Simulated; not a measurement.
**TiSb, a known structure type with other elements, at an estimated volume**

```
Ti Sb
1.0
     2.02120    3.50082    0.00000
    -2.02120    3.50082    0.00000
     0.00000    0.00000    5.27358
Ti Sb
2 2
Direct
  0.00000 0.00000 0.00000
  0.00000 0.00000 0.50000
  0.33333 0.33333 0.25000
  0.66667 0.66667 0.75000
```

Method: PBE, spin-orbit coupling; PAW, plane waves to 420 eV, 7×7×5 Γ-centred mesh, gaussian occupations (width 0.0246 eV), atoms fixed.

The state carries no moments; the state need not be the lowest.

Metal or insulator?

It is a metal, with about 2.1 states/eV a cell as the mean within 0.25 eV of the Fermi level, mostly Ti d (90 %).

Which element gives electrons and which takes them?

Bader charges in e: Ti +0.99, Sb -0.99. In the mean Ti gives up most and Sb takes most.

What does the stress say?

The pressure is 25.8 GPa (compression positive), so with the atoms held at these fractions the cell would first expand. The principal stresses 19.2, 19.2, 39.1 GPa differ, so its shape would change too.

What is the formation energy?

-0.12 eV an atom against the elements' usual phases (free molecules for gases, crystals otherwise, with no correction for O₂ or N₂), so it is bound against them; other compounds may still compete. Relaxing would lower it.

Origin: a known structure type with other elements, at an estimated volume, so it need not be a known compound. Caveats: atoms or cell far from equilibrium; the SCF threshold is loose for a stress.

Timing: the run behind this (4 atoms in its input) took 55 s (wall time) on 2 threads (processor not recorded). The program was a development build.
